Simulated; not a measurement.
ZnS built on the NiAs prototype at its r2SCAN geometry, run in a plane-wave code at 4 levels of theory. The calculation is spin-unpolarised, and the structure need not be a phase that has been made.

The LDA input:
```yaml
crystal:
  lattice:
    - [3.5895904811, 0.0, 0.0]
    - [-1.7947952405, 3.1086765458, 0.0]
    - [0.0, 0.0, 5.8799973221]
  atoms:
    - { symbol: Zn, position: [0.0, 0.0, 0.0] }
    - { symbol: Zn, position: [0.0, 0.0, 0.5] }
    - { symbol: S, position: [0.3333333333, 0.6666666667, 0.25] }
    - { symbol: S, position: [0.6666666667, 0.3333333333, 0.75] }
kpoints:
  mp_grid: { grid: [12, 12, 4] }
  band_path:
    path:
      - [0.0, 0.0, 0.0]
      - [0.5, 0.0, 0.0]
      - [0.3333333333, 0.3333333333, 0.0]
      - [0.0, 0.0, 0.5]
      - [0.5, 0.0, 0.5]
      - [0.3333333333, 0.3333333333, 0.5]
      - [0.0, 0.184896, 0.0]
    npoints: 1
hamiltonian:
  xc: lda
scf:
  occupations: { method: fixed }
  n_extra_bands: 5
output:
  forces: true
  stress: true
  eigenvalues: true
```

Main results, then, where recorded, the levels near the gap in eV from the Fermi energy (columns number the bands from 0), one row a point of the path (Γ, M, K, A, L, H, Γ–M (0.37)):
```
Crystal: 4 atoms, lattice volume = 65.614 Å³
Symmetry: 24 space group operations
Space group: P63/mmc (ITA 194)
```
```
Basis set: ecut = 420 eV, 1285 PW (Γ)
Bands: 23, of which v1, the nominal top of the filled ones, is band 18 counted from 1 (17 counted from 0)
k-points: 57 of 576
Free energy (F): -8233.608931 eV
Fermi energy:    8.116975 eV
--- Stress (GPa, compression-positive) ---
       -4.959515       0.000000       0.000000
        0.000000      -4.959515       0.000000
        0.000000       0.000000      -5.884034
  P = ⅓ Tr σ = -5.2677 GPa (-52.677 kbar)
```
```tsv
band_14	band_15	band_16	band_17	band_18	band_19	band_20
-0.723	-0.619	-0.108	-0.108	1.350	3.480	6.464
-3.822	-2.580	-2.154	-0.109	2.406	3.283	3.876
-2.830	-2.830	-2.514	-2.514	0.131	5.880	7.298
-0.368	-0.368	-0.368	-0.368	3.513	3.513	6.648
-1.578	-1.578	-1.523	-1.523	1.893	1.893	5.360
-4.204	-4.204	-0.406	-0.406	3.522	3.522	4.313
-1.649	-1.462	-0.540	0.001	3.222	4.538	4.771
```

The LDA gap is indirect, 0.13 eV (Γ–M (0.37 of the way from Γ) to K), below the direct gap of 1.46 eV at Γ.

r2SCAN. Against the first input these blocks differ (the band path and keys that only write files left aside):
```yaml
hamiltonian:
  xc: r2scan
```

```
Basis set: ecut = 500 eV, 1713 PW (Γ)
Bands: 23, of which v1, the nominal top of the filled ones, is band 18 counted from 1 (17 counted from 0)
k-points: 57 of 576
Free energy (F): -8465.552705 eV
Fermi energy:    8.130126 eV
--- Stress (GPa, compression-positive) ---
       -0.003733       0.000000       0.000000
        0.000000      -0.003733       0.000000
        0.000000       0.000000      -0.006489
  P = ⅓ Tr σ = -0.0047 GPa (-0.047 kbar)
```
```tsv
band_14	band_15	band_16	band_17	band_18	band_19	band_20
-0.726	-0.627	-0.110	-0.110	2.275	4.243	7.156
-3.837	-2.608	-1.972	-0.112	2.938	3.882	4.631
-2.812	-2.812	-2.499	-2.499	0.820	6.615	8.017
-0.371	-0.371	-0.371	-0.371	4.321	4.321	7.328
-1.550	-1.550	-1.522	-1.522	2.549	2.549	5.949
-4.230	-4.230	-0.409	-0.409	4.196	4.196	5.028
-1.580	-1.471	-0.544	0.001	4.006	5.266	5.521
```

With r2SCAN the valence top lies at Γ–M (0.37 of the way from Γ) and the conduction bottom at K, 0.82 eV higher; the smallest vertical gap, at Γ, is 2.38 eV. The mean stress is close to zero (0.00 GPa).

r2SCANh. Against the first input these blocks differ (the band path and keys that only write files left aside):
```yaml
kpoints:
  mp_grid: { grid: [6, 6, 4] }
hamiltonian:
  xc: r2scanh
```

```
Basis set: ecut = 500 eV, 1713 PW (Γ)
Bands: 23, of which v1, the nominal top of the filled ones, is band 18 counted from 1 (17 counted from 0)
k-points: 21 of 144
hybrid outer 1: dexx = +1.510e-3 eV, tail = 4.49e-6 eV
hybrid outer 2: dexx = +6.394e-8 eV, tail = 4.37e-9 eV, Δε = 7.57e-4 eV
Free energy (F): -8464.262137 eV
Fermi energy:    7.766092 eV
--- Stress (GPa, compression-positive) ---
       -0.155711       0.000000       0.000000
        0.000000      -0.155711       0.000000
        0.000000       0.000000      -0.099179
  P = ⅓ Tr σ = -0.1369 GPa (-1.369 kbar)
```
```tsv
band_14	band_15	band_16	band_17	band_18	band_19	band_20
-0.707	-0.599	-0.128	-0.128	2.920	4.847	7.871
-3.936	-2.664	-2.005	-0.129	3.598	4.521	5.253
-2.977	-2.977	-2.586	-2.586	1.464	7.420	8.749
-0.374	-0.374	-0.374	-0.374	4.974	4.974	8.039
-1.602	-1.602	-1.570	-1.570	3.198	3.198	6.586
-4.429	-4.429	-0.431	-0.431	4.937	4.937	5.660
-1.644	-1.498	-0.531	0.001	4.690	5.905	6.283
```

With r2SCANh the valence top lies at Γ–M (0.37 of the way from Γ) and the conduction bottom at K, 1.46 eV higher; the smallest vertical gap, at Γ, is 3.05 eV. The mean stress, -0.1 GPa, is small, and the program warns that its thresholds are loose for a hybrid's stress.

**Question.** Another run on the same cell gave
```
Basis set: ecut = 420 eV, 1285 PW (Γ)
Bands: 23, of which v1, the nominal top of the filled ones, is band 18 counted from 1 (17 counted from 0)
k-points: 21 of 144
hybrid outer 1: dexx = +2.394e-3 eV, tail = 1.99e-6 eV
hybrid outer 2: dexx = +2.560e-8 eV, tail = 1.83e-8 eV, Δε = 6.42e-4 eV
Free energy (F): -8444.745751 eV
Fermi energy:    8.001500 eV
--- Stress (GPa, compression-positive) ---
        1.724400       0.000000       0.000000
        0.000000       1.724400       0.000000
        0.000000       0.000000       1.492235
  P = ⅓ Tr σ = 1.6470 GPa (16.470 kbar)
```
```tsv
band_14	band_15	band_16	band_17	band_18	band_19	band_20
-0.706	-0.595	-0.123	-0.123	2.262	4.292	7.352
-3.889	-2.625	-2.067	-0.121	3.210	4.102	4.707
-2.937	-2.937	-2.560	-2.560	1.021	6.860	8.200
-0.370	-0.370	-0.370	-0.370	4.381	4.381	7.533
-1.595	-1.595	-1.551	-1.551	2.742	2.742	6.147
-4.350	-4.350	-0.417	-0.417	4.462	4.462	5.144
-1.665	-1.480	-0.526	0.001	4.107	5.371	5.756
```
Which level of theory and mesh gave it?

**Answer.** It is DDH-PBE0, judged by the exchange loop and the size of the gap (a near hybrid could fit too), on 6×6×4; the blocks that differ from the first input, but for the band path:
```yaml
crystal:
  host: atoms
kpoints:
  mp_grid: { grid: [6, 6, 4] }
hamiltonian:
  xc:
    exchange: pbe
    correlation: pbe
    exx: { coeff: inverse_dielectric }
```
The DDH-PBE0 gap is indirect, 1.02 eV (Γ–M (0.37 of the way from Γ) to K), below the direct gap of 2.38 eV at Γ. At this geometry DDH-PBE0 finds +1.6 GPa, compression counted positive: its own equilibrium volume is larger. The stress of a hybrid is loosely converged here.

Small level splittings and stresses of the hybrids carry the error of their coarser meshes.

Totals of different functionals can't be compared.

The meshes of the hybrids are coarse, so their gaps aren't converged to the digits shown.

Run times: 8 timed runs behind this (inputs of 4 atoms) took 5.7 s to 5.8 min of wall time each (median 37 s), on 2 threads of Arm Neoverse N1. Of these: LDA single point, 5.7 s; PBE band structure, 7.9 s; r2SCAN single point, 16 s; PBE relaxation, 28 s; r2SCAN relaxation, 46 s; r2SCANh single point, 4.4 min. Launch command: `dft run input.yaml --threads 2 --pin off --max-ram 2211MiB --backend cpu --events-out ev --progress --plain --runs-dir out`. Each time covers all that its run computed. The machines were shared, so the times are rough. The program was a development build.
